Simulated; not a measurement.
The calculation used DFT PBE, scalar-relativistic, plane waves, PAW. All cells share a 420 eV cutoff and Γ-centred k meshes spaced at most about 0.3 Å⁻¹ (about 0.25 or finer for metals, 2π included). No spin polarisation.

These are static total energies at zero pressure.

Compare these two cells of GaS2, each relaxed at this level.

A.

```yaml
crystal:
  lattice:
    - [3.54198, 0.00000, 0.00000]
    - [-1.77099, 3.06745, 0.00000]
    - [0.00000, 0.00000, 10.16263]
  atoms:
    - { symbol: Ga, position: [0.00000, 0.00000, 0.75000] }
    - { symbol: Ga, position: [0.00000, 0.00000, 0.25000] }
    - { symbol: S, position: [0.66667, 0.33333, 0.60877] }
    - { symbol: S, position: [0.33333, 0.66667, 0.10877] }
    - { symbol: S, position: [0.66667, 0.33333, 0.89123] }
    - { symbol: S, position: [0.33333, 0.66667, 0.39123] }
```

B.

```yaml
crystal:
  lattice:
    - [3.64375, 0.00000, 0.00000]
    - [0.00000, 3.64375, 0.00000]
    - [0.00000, 0.00000, 4.85186]
  atoms:
    - { symbol: Ga, position: [0.00000, 0.00000, 0.00000] }
    - { symbol: S, position: [0.50000, 0.50000, 0.29250] }
    - { symbol: S, position: [0.50000, 0.50000, 0.70750] }
```

Task: Which is lower in energy, and by how much?

Result: A is lower, by 110 meV/atom. A has space group P6_3/mmc (No. 194), 18.4 Å³/atom and no gap on its mesh; B has space group P4/mmm (No. 123), 21.5 Å³/atom and no gap. Counting S atoms around Ga (those within 1.25 times the shortest such distance or 1.15 times the sum of covalent radii, 1.27 where that leaves under three; the shortest distance is added where it exceeds 1.18 times the sum of covalent radii), A has Ga 6 and B has Ga 8 from 2.9 Å. B holds S–S pairs (shortest 2.01 Å); in A the shortest S–S distance is 2.87 Å. Both come from invented guesses. The lowest form computed isn't among them: it has space group P-3m1 (No. 164), 23.4 Å³/atom and lies 74 meV/atom below the best shown.

Weakly bound directions are ill-defined at this level, which has no dispersion term (P6_3/mmc), and this can change margins and order among such cells. In P4/mmm an odd number of electrons in the primitive cell allows no gap without spin; a larger cell or a magnetic state could open one. Cells relaxed within their symmetry can be saddle points. Some structure types and database cells were kept out of the candidates from the start, so a known form may be missing.
